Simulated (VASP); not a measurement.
# Settings for Bi₂Se₃: band gap

Bi₂Se₃, R-3m (no. 166), 5 atoms in the cell. MBJ (alpha 0.488, beta 0.5, e 1); PAW potentials Bi_d, Se (PBE set). VASP 6.6.1.

Wanted: smallest gap over path and mesh within 0.02 eV; direct gap, path and mesh within 0.02 eV.

POSCAR:
```
Bi2Se3
1.0
    2.0715000000      1.1959810826      9.5453333333
   -2.0715000000      1.1959810826      9.5453333333
    0.0000000000     -2.3919621653      9.5453333333
Bi Se
2 3
Direct
    0.5992000000      0.5992000000      0.5992000000
    0.4008000000      0.4008000000      0.4008000000
    0.7883000000      0.7883000000      0.7883000000
    0.2117000000      0.2117000000      0.2117000000
    0.0000000000      0.0000000000      0.0000000000
```

The series start from ENCUT (eV): 520; k mesh: 5 x 5 x 5; Potential files: Bi_d, Se; PREC: Accurate; LASPH: yes; EDIFF (eV): 1e-6; mixing and start: Broyden, LMIXTAU. Each series keeps the choices made before it, and each single choice may use up half of a tolerance. Times cover all steps of a run.

## ENCUT (eV)

| ENCUT (eV) | Smallest gap over path and mesh (eV) | Direct gap, path and mesh (eV) |
|---|---|---|
| 300 | 0.708 | 0.708 |
| 350 | 0.705 | 0.705 |
| 400 | 0.704 | 0.704 |
| 450 | 0.705 | 0.705 |
| 520 | 0.705 | 0.705 |
| 600 | 0.704 | 0.704 |
| 700 | 0.703 | 0.703 |
| 800 (reference) | 0.703 | 0.703 |

## k mesh

| k mesh | Smallest gap over path and mesh (eV) | Direct gap, path and mesh (eV) | Time (s) |
|---|---|---|---|
| 3 x 3 x 3 | 0.711 | 0.711 | 132 |
| 4 x 4 x 4 | 0.710 | 0.710 | 176 |
| 5 x 5 x 5 | 0.708 | 0.708 | 192 |
| 6 x 6 x 6 | 0.706 | 0.706 | 205 |
| 9 x 9 x 9 (reference) | 0.705 | 0.705 | 436 |

## Question

The rows run from the loosest to the tightest. For each series: choose the loosest value from which every tighter one stays within half of the tolerance.

## Answer

- ENCUT (eV): 300
- k mesh: 3 x 3 x 3

A joint check of all choices isn't shown.

## The input

INCAR.step1:
```
SYSTEM = Bi2Se3
PREC     = Accurate       ! precision mode
ENCUT    = 300            ! plane-wave cutoff, eV
EDIFF    = 1E-5           ! SCF threshold, eV
ISMEAR   = 0              ! smearing method
SIGMA    = 0.02           ! smearing width, eV
LREAL    = .FALSE.        ! projectors in reciprocal space
LASPH    = .TRUE.         ! aspherical terms in the spheres
GGA_COMPAT= .FALSE.      
ALGO     = Normal         ! electronic algorithm
NELM     = 150            ! most SCF steps
ISIF     = 2              ! what is computed and relaxed
LWAVE    = .TRUE.         ! write WAVECAR
LCHARG   = .FALSE.        ! write CHGCAR
GGA      = PE             ! functional
NBANDS   = 32             ! bands
KPAR     = 4             
```

INCAR.step2, as INCAR.step1 but for:
```
- EDIFF = 1E-5
- NELM = 150
- ISIF = 2
- LWAVE = .TRUE.
- GGA = PE
+ EDIFF = 1E-6
+ NELM = 300
+ ISIF = 0
+ LWAVE = .FALSE.
+ ISTART = 1
+ METAGGA = MBJ
+ CMBJA = 0.488
+ CMBJB = 0.5
+ CMBJE = 1.0
+ LMIXTAU = .TRUE.
```

KPOINTS:
```
Automatic mesh
0
Gamma
  3 3 3
  0 0 0
```

KPOINTS_OPT:
```
path GLB1,BZGX,QFP1Z,LP
4
line-mode
reciprocal
 0.0000000000  0.0000000000  0.0000000000  G
 0.5000000000  0.0000000000  0.0000000000  L

 0.5000000000  0.0000000000  0.0000000000  L
 0.5000000000  0.1771325325 -0.1771325325  B1

 0.8228674675  0.5000000000  0.1771325325  B
 0.5000000000  0.5000000000  0.5000000000  Z

 0.5000000000  0.5000000000  0.5000000000  Z
 0.0000000000  0.0000000000  0.0000000000  G

 0.0000000000  0.0000000000  0.0000000000  G
 0.3385662663  0.0000000000 -0.3385662663  X

 0.6614337337  0.3385662663  0.0000000000  Q
 0.5000000000  0.5000000000  0.0000000000  F

 0.5000000000  0.5000000000  0.0000000000  F
 0.6614337337  0.6614337337  0.1771325325  P1

 0.6614337337  0.6614337337  0.1771325325  P1
 0.5000000000  0.5000000000  0.5000000000  Z

 0.5000000000  0.0000000000  0.0000000000  L
 0.8228674675  0.3385662663  0.3385662663  P
```

Commands (each step's output is kept before the next begins):
```
cat potpaw_PBE.64/Bi_d/POTCAR potpaw_PBE.64/Se/POTCAR > POTCAR
cp INCAR.step1 INCAR
mpirun -np 4 vasp_std > vasp.out
cp INCAR.step2 INCAR
mpirun -np 4 vasp_std > vasp.out
```

Limits: Spin-orbit coupling is left out, and with elements this heavy it changes the gap.

The chosen input took VASP 6.6.1 132 s on 4 cores (Intel Xeon Platinum 8488C (Sapphire Rapids)), a shared host.

## An input that fails: ICHARG 11

VASP's message: ERROR: charge density could not be read from file CHGCAR for ICHARG>10.

Changes against the starting input:
```
(step 2)
+ ICHARG = 11
```
